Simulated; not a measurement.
Level of theory: DFT PBE, scalar-relativistic, plane waves, PAW, and for the lanthanide a 4f-in-core norm-conserving potential. All cells share a 660 eV cutoff and Γ-centred k meshes spaced at most about 0.3 Å⁻¹ (about 0.25 or finer for metals, 2π included). No spin polarisation.

All energies are static (0 K, no zero-point motion).

Question: Which of these relaxed structures of PrAs₃Au₂ is the lowest in energy?
A.

```xyz
6
Lattice="4.2696 0.0000 0.0000 0.0000 4.2696 0.0000 0.0000 0.0000 7.7157" Properties=species:S:1:pos:R:3 pbc="T T T"
Pr    0.0000    0.0000    4.6463
As    2.1348    0.0000    7.6077
As    0.0000    2.1348    7.6077
As    2.1348    2.1348    3.4296
Au    2.1348    2.1348    5.9839
Au    0.0000    0.0000    1.5875
```

B.

```xyz
6
Lattice="5.8741 0.0000 0.0000 -2.9371 5.0871 0.0000 0.0000 0.0000 4.4516" Properties=species:S:1:pos:R:3 pbc="T T T"
Pr    0.0000    0.0000    2.2258
As   -1.4685    2.5436    0.0000
As    2.9371    0.0000    0.0000
As    1.4685    2.5436    0.0000
Au    0.0000    3.3914    2.2258
Au    2.9371    1.6957    2.2258
```

Answer: A. The other, B, lies 30 meV/atom higher. Forms: A P4mm; B P6/mmm. Counting As atoms around Au and Pr (those within 1.25 times the shortest such distance or 1.15 times the sum of covalent radii, 1.27 where that leaves under three; a plus sign parts nearer from farther groups; a slash parts the counts of unlike sites): A has Pr 4+4, Au 4/5; B has Pr 12, Au 6. Both come from invented guesses.

These runs have no spin–orbit coupling, which can matter for Au. Cells relaxed within their symmetry can be saddle points. Some types were kept out of the candidates beforehand, so the set may lack a known form.

The lanthanide is trivalent by construction, without f bands, f moments or other valences.
